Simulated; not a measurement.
AlB2N3, ordered on the zincblende lattice (P3m1) with 6 atoms a cell at its r2SCAN geometry, run at 2 levels of theory. The cell comes from a prototype generator: it can be a known phase or a hypothetical one. Spin polarisation is off.

The HSE06 input:
```yaml
crystal:
  lattice:
    - [2.7504613608, 0.0, 0.0]
    - [-1.3752306804, 2.3819694106, 0.0]
    - [0.0, 0.0, 6.7613194071]
  atoms:
    - { symbol: B, position: [0.0, 0.0, -0.0075495751] }
    - { symbol: B, position: [0.6666666667, 0.3333333333, 0.686470167] }
    - { symbol: Al, position: [0.3333333333, 0.6666666667, 0.3313418097] }
    - { symbol: "N", position: [0.6666666667, 0.3333333333, 0.9134284735] }
    - { symbol: "N", position: [0.3333333333, 0.6666666667, 0.6089517438] }
    - { symbol: "N", position: [0.0, 0.0, 0.2173573811] }
kpoints:
  mp_grid: { grid: [6, 6, 2] }
  band_path:
    path:
      - [0.0, 0.0, 0.0]
      - [0.5, 0.0, 0.0]
      - [0.3333333333, 0.3333333333, 0.0]
      - [0.0, 0.0, 0.5]
      - [0.5, 0.0, 0.5]
      - [0.3333333333, 0.3333333333, 0.5]
      - [0.0, 0.5, 0.0]
    npoints: 1
hamiltonian:
  xc: hse06
scf:
  occupations: { method: fixed }
  n_extra_bands: 5
output:
  forces: true
  stress: true
  eigenvalues: true
```

Main results, then, where recorded, the levels near the gap in eV from the Fermi energy (columns number the bands from 0), one row a point of the path (Γ, M, K, A, L, H, M):
```
Crystal: 6 atoms, lattice volume = 44.297 Å³
Symmetry: 6 space group operations
Space group: P3m1 (ITA 156)
```
```
Basis set: ecut = 420 eV, 857 PW (Γ)
k-points: 14 of 72 (time reversal used)
Exchange kernel: α = 0.2500, screened, ω = 0.2079 Å⁻¹, Wigner–Seitz truncation, v(0) = 1025.9339 eV·Å³, q-mesh 6×6×2
hybrid outer 1: dexx = +8.318e-3 eV, tail = 1.44e-5 eV
hybrid outer 2: dexx = +2.008e-7 eV, tail = 6.43e-9 eV, Δε = 1.77e-3 eV, ΔF = 2.54e-3 eV/Å
hybrid SCF converged: 2 outer / 11 inner (+3 warm-up)
Free energy (F): -2007.411191 eV
Fermi energy:    8.726916 eV
--- Forces (eV/Å), atoms counted from 1 ---
  atom   1  B       0.00000      0.00000    -0.10946
  atom   2  B       0.00000      0.00000    -0.03618
  atom   3  Al      0.00000      0.00000      0.01224
  atom   4  N       0.00000      0.00000      0.07806
  atom   5  N       0.00000      0.00000      0.14148
  atom   6  N       0.00000      0.00000    -0.08605
--- Stress (GPa, compression-positive) ---
       -3.093121       0.000000       0.000000
        0.000000      -3.093121       0.000000
        0.000000       0.000000      -2.337061
  P = ⅓ Tr σ = -2.8411 GPa (-28.411 kbar)
```
```tsv
band_9	band_10	band_11	band_12	band_13	band_14
-0.638	0.000	0.000	7.014	8.775	9.542
-2.841	-2.825	-1.316	4.383	8.213	8.943
-3.656	-3.093	-2.146	6.362	7.769	9.326
-1.009	-0.065	-0.065	7.285	8.805	9.850
-3.092	-1.848	-1.086	5.703	6.712	8.477
-4.191	-3.893	-3.129	7.064	9.199	10.411
-2.841	-2.825	-1.316	4.383	8.213	8.943
```

The HSE06 gap is indirect, 4.38 eV (Γ to M), below the direct gap of 5.70 eV at M.

PBE0. Against the first input these blocks differ (the band path and keys that only write files left aside):
```yaml
hamiltonian:
  xc: pbe0
```

```
Basis set: ecut = 420 eV, 857 PW (Γ)
k-points: 14 of 72 (time reversal used)
hybrid outer 1: dexx = +1.108e-2 eV, tail = 2.23e-5 eV
hybrid outer 2: dexx = +3.676e-7 eV, tail = 1.89e-8 eV, Δε = 2.79e-3 eV, ΔF = 3.82e-3 eV/Å
hybrid SCF converged: 2 outer / 10 inner (+3 warm-up)
Free energy (F): -2007.871747 eV
Fermi energy:    8.341689 eV
--- Forces (eV/Å), atoms counted from 1 ---
  atom   1  B       0.00000      0.00000    -0.11027
  atom   2  B       0.00000      0.00000    -0.03505
  atom   3  Al      0.00000      0.00000      0.00350
  atom   4  N       0.00000      0.00000      0.07869
  atom   5  N       0.00000      0.00000      0.13151
  atom   6  N       0.00000      0.00000    -0.06822
--- Stress (GPa, compression-positive) ---
       -3.119107       0.000000       0.000000
        0.000000      -3.119107       0.000000
        0.000000       0.000000      -2.367679
  P = ⅓ Tr σ = -2.8686 GPa (-28.686 kbar)
```
```tsv
band_9	band_10	band_11	band_12	band_13	band_14
-0.639	0.000	0.000	7.774	9.545	10.313
-2.858	-2.835	-1.326	5.135	8.983	9.714
-3.668	-3.107	-2.158	7.123	8.534	10.097
-1.014	-0.066	-0.066	8.047	9.576	10.624
-3.103	-1.858	-1.094	6.462	7.479	9.245
-4.218	-3.915	-3.147	7.830	9.971	11.189
-2.858	-2.835	-1.326	5.135	8.983	9.714
```

PBE0 gives an indirect gap of 5.13 eV, from Γ to M; the least direct gap is 6.46 eV at M. With the atoms held, the mean pressure is -2.9 GPa (compression positive). The stress of a hybrid is loosely converged here.

Totals of different functionals can't be compared.

The meshes of the hybrids are coarse, so their gaps aren't converged to the digits shown.

Wall time of the runs with 6 atoms in the input: PBE band structure, 2.1 s; PBE0 single point, 11 s; HSE06 single point, 11 s; PBE relaxation, 11 s; r2SCAN relaxation, 17 s. They ran on 4 threads of Arm Neoverse V2. Launch command: `dft run input.yaml --threads 4 --pin off --max-ram 6451MiB --backend cpu --events-out ev --progress --plain --runs-dir out`. Each time covers all that its run computed. The hosts were shared with other jobs. The program was a development build.
